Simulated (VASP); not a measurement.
# SiS: bond curve in the RPA

SiS, molecule in box, 2 atoms in the cell. PBE, RPA total energies; PAW potentials Si_GW, S_GW (PBE set).

## Input

INCAR.step1:
```
ISMEAR = 0 ; SIGMA = 0.01
EDIFF = 1E-8 ; PREC = Accurate
LASPH = True ; LREAL = False
LCHARG = False ; ENCUT = 300
GGA = PE ; LWAVE = True
ALGO = Normal
```

INCAR.step2:
```
ISMEAR = 0 ; SIGMA = 0.01
EDIFF = 1E-8 ; PREC = Accurate
LASPH = True ; LREAL = False
LCHARG = False ; ENCUT = 300
GGA = PE ; ALGO = Eigenval
NELM = 1 ; LWAVE = False
PRECFOCK = Fast ; LHFCALC = True
AEXX = 1.0 ; ALDAC = 0.0
AGGAC = 0.0 ; HFRCUT = -1
```

INCAR.step3:
```
ISMEAR = 0 ; SIGMA = 0.01
EDIFF = 1E-8 ; PREC = Accurate
LASPH = True ; LREAL = False
LCHARG = False ; ENCUT = 300
GGA = PE ; ALGO = ACFDT
NOMEGA = 8 ; LWAVE = False
PRECFOCK = Fast
```

KPOINTS:
```
k-points
0
Gamma
  1 1 1
```

POSCAR.step1:
```
SiS
1.0
    6.0000000000      0.0000000000      0.0000000000
    0.0000000000      6.0000000000      0.0000000000
    0.0000000000      0.0000000000      6.4000000000
Si S
1 1
Direct
    0.5000000000      0.5000000000      0.3583125000
    0.5000000000      0.5000000000      0.6416875000
```

POSCAR.step4:
```
SiS
1.0
    6.0000000000      0.0000000000      0.0000000000
    0.0000000000      6.0000000000      0.0000000000
    0.0000000000      0.0000000000      6.4000000000
Si S
1 1
Direct
    0.5000000000      0.5000000000      0.3492734375
    0.5000000000      0.5000000000      0.6507265625
```

POSCAR.step7:
```
SiS
1.0
    6.0000000000      0.0000000000      0.0000000000
    0.0000000000      6.0000000000      0.0000000000
    0.0000000000      0.0000000000      6.4000000000
Si S
1 1
Direct
    0.5000000000      0.5000000000      0.3417343750
    0.5000000000      0.5000000000      0.6582656250
```

POSCAR.step10:
```
SiS
1.0
    6.0000000000      0.0000000000      0.0000000000
    0.0000000000      6.0000000000      0.0000000000
    0.0000000000      0.0000000000      6.4000000000
Si S
1 1
Direct
    0.5000000000      0.5000000000      0.3311875000
    0.5000000000      0.5000000000      0.6688125000
```

POSCAR.step13:
```
SiS
1.0
    6.0000000000      0.0000000000      0.0000000000
    0.0000000000      6.0000000000      0.0000000000
    0.0000000000      0.0000000000      6.4000000000
Si S
1 1
Direct
    0.5000000000      0.5000000000      0.3040546875
    0.5000000000      0.5000000000      0.6959453125
```

Commands (each step's output is kept before the next begins):
```
cat potpaw_PBE.64/Si_GW/POTCAR potpaw_PBE.64/S_GW/POTCAR > POTCAR
cp INCAR.step1 INCAR
cp POSCAR.step1 POSCAR
mpirun -np 8 vasp_gam > vasp.out
cp INCAR.step2 INCAR
mpirun -np 8 vasp_gam > vasp.out
rm WAVECAR CHG
cp INCAR.step3 INCAR
mpirun -np 8 vasp_gam > vasp.out
rm WAVECAR CHG
cp INCAR.step1 INCAR
cp POSCAR.step4 POSCAR
mpirun -np 8 vasp_gam > vasp.out
cp INCAR.step2 INCAR
mpirun -np 8 vasp_gam > vasp.out
rm WAVECAR CHG
cp INCAR.step3 INCAR
mpirun -np 8 vasp_gam > vasp.out
rm WAVECAR CHG
cp INCAR.step1 INCAR
cp POSCAR.step7 POSCAR
mpirun -np 8 vasp_gam > vasp.out
cp INCAR.step2 INCAR
mpirun -np 8 vasp_gam > vasp.out
rm WAVECAR CHG
cp INCAR.step3 INCAR
mpirun -np 8 vasp_gam > vasp.out
rm WAVECAR CHG
cp INCAR.step1 INCAR
cp POSCAR.step10 POSCAR
mpirun -np 8 vasp_gam > vasp.out
cp INCAR.step2 INCAR
mpirun -np 8 vasp_gam > vasp.out
rm WAVECAR CHG
cp INCAR.step3 INCAR
mpirun -np 8 vasp_gam > vasp.out
rm WAVECAR CHG
cp INCAR.step1 INCAR
cp POSCAR.step13 POSCAR
mpirun -np 8 vasp_gam > vasp.out
cp INCAR.step2 INCAR
mpirun -np 8 vasp_gam > vasp.out
rm WAVECAR CHG
cp INCAR.step3 INCAR
mpirun -np 8 vasp_gam > vasp.out
```

## Result

- RPA: depth below the longest distance (meV/atom): 823
- PBE: depth below the longest distance (meV/atom): 812
- Exact exchange without correlation: depth below the longest distance (meV/atom): 1200

Energy from the last point (meV/atom) against distance:

| A, bond length | PBE | Exact exchange, no correlation | RPA |
|---|---|---|---|
| 1.814 | -624.9 | -1100 | -661.5 |
| 1.929 | -802.8 | -1199 | -818.9 |
| 2.026 | -790 | -1114 | -791 |
| 2.161 | -633.6 | -856.4 | -620.2 |
| 2.508 | 0 | 0 | 0 |

Distance at the minimum: RPA 1.95 Å, PBE 1.97 Å.

Limits: The box is 6 Å wide, so the molecule feels its copies and the curve isn't quite that of a free one.

VASP 6.6.1 took 94 s on 8 cores (Intel Xeon Platinum 8259CL @ 2.50GHz (Skylake/Cascade Lake)), a shared host.
